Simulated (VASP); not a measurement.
The system is Be4TeSe3.

```
Be Te Se
1.0
     3.81158    0.00000    0.00000
     0.00000    3.81158    0.00000
     0.00000    0.00000   10.80152
Be Te Se
4 1 3
Direct
  0.00000 0.00000 0.24707
  0.50000 0.50000 0.00000
  0.00000 0.00000 0.75293
  0.50000 0.50000 0.50000
  0.00000 0.00000 0.00000
  0.50000 0.50000 0.75039
  0.00000 0.00000 0.50000
  0.50000 0.50000 0.24961
```

The cell was built by a generator and needn't be a form met in nature.

* Program: VASP 6.6.1
* Task: relaxation of cell and atoms
* Functional: PBE
* Potentials or basis: VASP PAW PBE potentials, release 64 (Be, Te, Se)
* Cutoff: 520 eV
* k mesh: 4 × 4 × 2
* Occupations: gaussian, width 0.15 eV
* Spin: no spin polarisation

At the start: pressure -10.3 GPa; volume 19.62 Å³/atom.

Question: Where does the relaxation end?

Answer: Over 9 steps the energy falls by 153.1 meV/atom and the volume is 16.26 Å³/atom (-17.1 %); space group P4/mmm (No. 123, to 0.05 Å).

Step by step:
| step | energy change (eV) | largest force (eV/Å) | pressure (GPa) | volume (Å³) |
| --- | --- | --- | --- | --- |
| 1 | 0.0000 | 0.4243 | -10.32 | 156.93 |
| 2 | -1.0676 | 0.6436 | -0.17 | 129.93 |
| 3 | -1.0687 | 0.6487 | 0.16 | 129.30 |
| 4 | -1.1192 | 0.5435 | 0.22 | 129.08 |
| 5 | -1.2067 | 0.1869 | 0.77 | 128.38 |
| 6 | -1.2089 | 0.1653 | 1.03 | 128.19 |
| 7 | -1.2172 | 0.1100 | -0.87 | 131.44 |
| 8 | -1.2193 | 0.1267 | -0.34 | 130.41 |
| 9 | -1.2252 | 0.0522 | -0.11 | 130.04 |

Final structure:
```cif
data_structure
_symmetry_space_group_name_H-M 'P 1'
_symmetry_Int_Tables_number 1
_cell_length_a 3.6266
_cell_length_b 3.6266
_cell_length_c 9.8878
_cell_angle_alpha 90.000
_cell_angle_beta 90.000
_cell_angle_gamma 90.000
_cell_volume 130.04
loop_
_atom_site_label
_atom_site_type_symbol
_atom_site_fract_x
_atom_site_fract_y
_atom_site_fract_z
_atom_site_occupancy
Be1 Be 0.00000 0.00000 0.26567 1
Be2 Be 0.50000 0.50000 0.00000 1
Be3 Be 0.00000 0.00000 0.73433 1
Be4 Be 0.50000 0.50000 0.50000 1
Te1 Te 0.00000 0.00000 0.00000 1
Se1 Se 0.50000 0.50000 0.74130 1
Se2 Se 0.00000 0.00000 0.50000 1
Se3 Se 0.50000 0.50000 0.25870 1
```

Caveat: the k mesh is coarse (spacing up to 0.41 Å⁻¹), so the values aren't converged; the volume moved by over 15 % at a fixed basis, so the end points are rough.

Run time: the PBE cell relaxation behind this (8 atoms in its input) took 59 s (wall time) on one MPI rank of Intel Xeon 6975P-C (Granite Rapids). Launch command: `mpirun -np 1 vasp_std > vasp.out`. The host was shared with other jobs, which can slow a run.
